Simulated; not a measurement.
input.yaml

```yaml
crystal:
  lattice:
    - [-1.3449134893, 1.3449134893, 1.3449134893]
    - [1.3449134893, -1.3449134893, 1.3449134893]
    - [1.3449134893, 1.3449134893, -1.3449134893]
  atoms:
    - { symbol: Co, position: [0.0, 0.0, 0.0], spin: 1.782 }
hamiltonian:
  xc: pbesol
  pseudopotentials:
    kind: paw
    paw:
      Co: "pseudopotentials/Co.paw"
basis:
  ecutwfc: 420
  fft_grid_basis: typed
kpoints:
  mp_grid: { grid: [18, 18, 18], shift: [0, 0, 0] }
magnetization:
  spin_polarized: true
scf:
  occupations: { method: fermi_dirac, width: 0.05 }
  lower_state_search: "off"
output:
  stress: true
```

Terminal output

```
Warning: the record states the generating functional pbe (its physics header spells it `PBE`), which answers neither for hamiltonian.xc's functional nor for the pbesol family's — results may be inconsistent (PPs are generated against a specific XC)
Engine: dft, x86_64-unknown-linux-gnu
Pseudopotentials: kind: paw
Pseudopotential: Co, paw, valence charge 17, recommended cutoff 420 eV (normal) 
Functional definition: PBEsol
  exchange = pbesol_x
  correlation = pbesol_c
Crystal: 1 atoms, lattice volume = 9.731 Å³
Basis set: ecut = 420 eV, 201 PW (Γ)
Bands: 14, of which v1, the nominal top of the filled ones, is band 9 counted from 1 (8 counted from 0)
Symmetry: 48 space group operations
Space group: Im-3m (ITA 229), of the structure as read, at distance tolerance 2.1e-5 Å
Magnetic group: BNS 229.140 (UNI 1642), of the structure as read, at distance tolerance 2.1e-5 Å
k-points: 195 of 5832
Non-local potential: Co, projectors of the file, l = 0: 3, l = 1: 2, l = 2: 3, l = 3: 1
PAW form: soft (Blöchl's): semilocal exchange-correlation on the pseudo side does not see the compensation charge
PAW frozen core: Co, regenerated for the run's functional, and the local potential with it (the file was generated under x = pbe(κ = 0.804, μ = 0.2195149727645171), c = pbe(β = 0.06672455060314922))
PAW one-centre angular grid: Co, 590 points (default); XC on 64 Gauss nodes
Initial density: superposition of atomic densities (chi_scale 0.1, normalization cell)
Starting moments: Σ|m| = 1.782 μB on 1 of 1 site
Initial wavefunctions: pseudopotential atomic-orbital guess
Functional: x = pbesol(κ = 0.804, μ = 0.12345679012345678), c = pbesol(β = 0.046)
iter 1 solved again at ethr=2.04e-3 eV; its pass at ethr=3.10e-3 eV (dr2=3.47e-1 eV) is discarded
SCF iter   1: F=—  HF=-5092.803899 eV  |F-HF|=—  |Δ(HF+E_count)|=         —  Δρ=7.38e-2 (↑2.08e-2 ↓7.38e-2)  dr2=3.47e-1  dr2_m=1.11e-1  M=1.650 μB ∫|m|=1.669 μB  β_m=1.00  ethr=2.04e-3  ⟨swp⟩=1.0  Hψ=35449  notcnv=0
SCF iter   2: F=—  HF=-5092.763735 eV  |F-HF|=—  |Δ(HF+E_count)|=   4.02e-2  Δρ=1.46e-2 (↑1.46e-2 ↓9.32e-3)  dr2=7.41e-3  dr2_m=5.91e-3  M=1.627 μB ∫|m|=1.696 μB  β_m=1.00  ethr=2.04e-3  ⟨swp⟩=2.6  Hψ=9360  notcnv=0
SCF iter   3: F=—  HF=-5092.781609 eV  |F-HF|=—  |Δ(HF+E_count)|=   1.79e-2  Δρ=8.72e-3 (↑5.73e-3 ↓8.72e-3)  dr2=3.92e-3  dr2_m=1.26e-3  M=1.636 μB ∫|m|=1.718 μB  β_m=1.00  ethr=4.36e-5  ⟨swp⟩=2.1  Hψ=11303  notcnv=0  defer=53
SCF iter   4: F=—  HF=-5092.799002 eV  |F-HF|=—  |Δ(HF+E_count)|=   1.74e-2  Δρ=3.50e-3 (↑3.50e-3 ↓1.66e-3)  dr2=1.53e-3  dr2_m=8.52e-5  M=1.638 μB ∫|m|=1.725 μB  β_m=1.00  ethr=2.31e-5  ⟨swp⟩=2.1  Hψ=10784  notcnv=0  defer=77
SCF iter   5: F=—  HF=-5092.811401 eV  |F-HF|=—  |Δ(HF+E_count)|=   1.24e-2  Δρ=2.49e-3 (↑2.49e-3 ↓7.50e-4)  dr2=3.32e-4  dr2_m=1.58e-4  M=1.643 μB ∫|m|=1.733 μB  β_m=1.00  ethr=8.97e-6  ⟨swp⟩=2.4  Hψ=7375  notcnv=0  defer=77
SCF iter   6: F=—  HF=-5092.817949 eV  |F-HF|=—  |Δ(HF+E_count)|=   6.55e-3  Δρ=1.30e-3 (↑1.30e-3 ↓4.89e-4)  dr2=3.88e-5  dr2_m=6.76e-5  M=1.647 μB ∫|m|=1.739 μB  β_m=1.00  ethr=1.96e-6  ⟨swp⟩=2.6  Hψ=7781  notcnv=0  defer=77
SCF iter   7: F=—  HF=-5092.821666 eV  |F-HF|=—  |Δ(HF+E_count)|=   3.72e-3  Δρ=7.28e-4 (↑7.28e-4 ↓7.26e-4)  dr2=1.45e-6  dr2_m=4.49e-5  M=1.650 μB ∫|m|=1.743 μB  β_m=0.30  ethr=2.28e-7  ⟨swp⟩=2.0  Hψ=8640  notcnv=0  defer=77
Mixer restart at iter 7: flushing history
spin-set hold released at iteration 7 (site moments contracting): the magnetisation degrees of freedom join the quasi-Newton model from the next iteration; the mixer history was flushed
SCF iter   8: F=—  HF=-5092.823944 eV  |F-HF|=—  |Δ(HF+E_count)|=   2.28e-3  Δρ=1.00e-3 (↑9.38e-4 ↓1.00e-3)  dr2=2.09e-6  dr2_m=8.09e-5  M=1.652 μB ∫|m|=1.746 μB  β_m=0.65  ethr=8.50e-9  ⟨swp⟩=2.5  Hψ=9370  notcnv=0  defer=77
SCF iter   9: F=—  HF=-5092.826403 eV  |F-HF|=—  |Δ(HF+E_count)|=   2.46e-3  Δρ=8.61e-4 (↑7.75e-4 ↓8.61e-4)  dr2=1.02e-6  dr2_m=5.86e-5  M=1.659 μB ∫|m|=1.756 μB  β_m=0.82  ethr=8.50e-9  ⟨swp⟩=3.0  Hψ=11763  notcnv=0  defer=77
SCF iter  10: F=—  HF=-5092.826419 eV  |F-HF|=—  |Δ(HF+E_count)|=   1.56e-5  Δρ=6.59e-5 (↑6.59e-5 ↓4.49e-5)  dr2=2.97e-8  dr2_m=2.67e-7  M=1.660 μB ∫|m|=1.757 μB  β_m=0.91  ethr=5.88e-10  ⟨swp⟩=3.0  Hψ=21391  notcnv=0
SCF iter  11: F=—  HF=-5092.826419 eV  |F-HF|=—  |Δ(HF+E_count)|=   1.40e-7  Δρ=3.02e-5 (↑2.20e-5 ↓3.02e-5)  dr2=1.30e-7  dr2_m=3.17e-9  M=1.660 μB ∫|m|=1.757 μB  β_m=0.84  ethr=1.75e-10  ⟨swp⟩=3.9  Hψ=15337  notcnv=0
SCF iter  12: F=—  HF=-5092.826419 eV  |F-HF|=—  |Δ(HF+E_count)|=   2.38e-8  Δρ=3.39e-5 (↑3.32e-5 ↓3.39e-5)  dr2=2.20e-7  dr2_m=2.23e-9  M=1.660 μB ∫|m|=1.757 μB  β_m=0.62  ethr=1.75e-10  ⟨swp⟩=2.0  Hψ=8667  notcnv=0  defer=178
SCF iter  13: F=-5092.826419 eV  HF=-5092.826419 eV  |F-HF|=1.21e-10  |Δ(HF+E_count)|=   5.08e-8  Δρ=1.18e-6 (↑8.89e-7 ↓1.18e-6)  dr2=5.05e-12  dr2_m=9.13e-11  M=1.660 μB ∫|m|=1.757 μB  ethr=1.75e-10  ⟨swp⟩=2.0  Hψ=17641  notcnv=0
SCF 1 converged in 13 iterations: F = -5092.826419 eV  dr2 = 5.05e-12
SCF converged after 13 iterations
Magnetization: 1.6595 μB (9.3298 up, 7.6702 down)
Absolute magnetization: 1.7577 μB (∫|ρ↑−ρ↓|, with the PAW one-centre terms)
Spin contamination: 0.0186 ħ² per cell (⟨S²⟩ above its minimum at these occupations)
Per-site moments (μB) at R_I (Å): [(1.7026733953681594, 0.9609016292915911)]
Free energy (F): -5092.826419 eV
Harris-Foulkes:  -5092.826419 eV  (|F-HF|=1.21e-10)
Internal energy: -5092.815617 eV  (E = F + TS)
E sigma→0 (E₀):  -5092.821018 eV
Entropy (-TS):   -0.010802 eV (-10.802 meV/atom)
Fermi energy:    21.443526 eV
--- Per-component energies (eV) ---
  E_band       = -204.332796
  E_kinetic    = 457.004570
  E_local      = -2674.483559  (includes V_loc(G=0)·N_el)
  E_nonlocal   = 456.242335
  E_hartree    = 1125.572687
  E_xc         = -158.978404
  E_vxc        = -206.152621  (∫ρ·V_xc dr)
  E_paw        = -1483.187878  (= ΣΔE_a)
  E_vpaw       = -488.088998  (= ΣTr[D̂ρ^β])
  E_aug_tail   = 0.000048  (compensation charges beyond the density's cutoff)
  E_ewald      = -2815.173835
  E_core_change = 0.188419  (= ΣΔE_core)
  E_smearing   = -0.010802  (= −TS)
  E_closure    = 0.000000  (closes the sum)
  Σ components = -5092.826419   (vs F -5092.826419, Δ=0.00e0)
--- Stress (GPa, compression-positive) ---
       24.256320      -0.000000      -0.000000
        0.000000      24.256320      -0.000000
       -0.000000      -0.000000      24.256320
  P = ⅓ Tr σ = 24.2563 GPa (242.563 kbar)
```

Run time: the PBEsol equation of state behind this took 3.6 s on 2 threads (processor not recorded). The program was a development build.
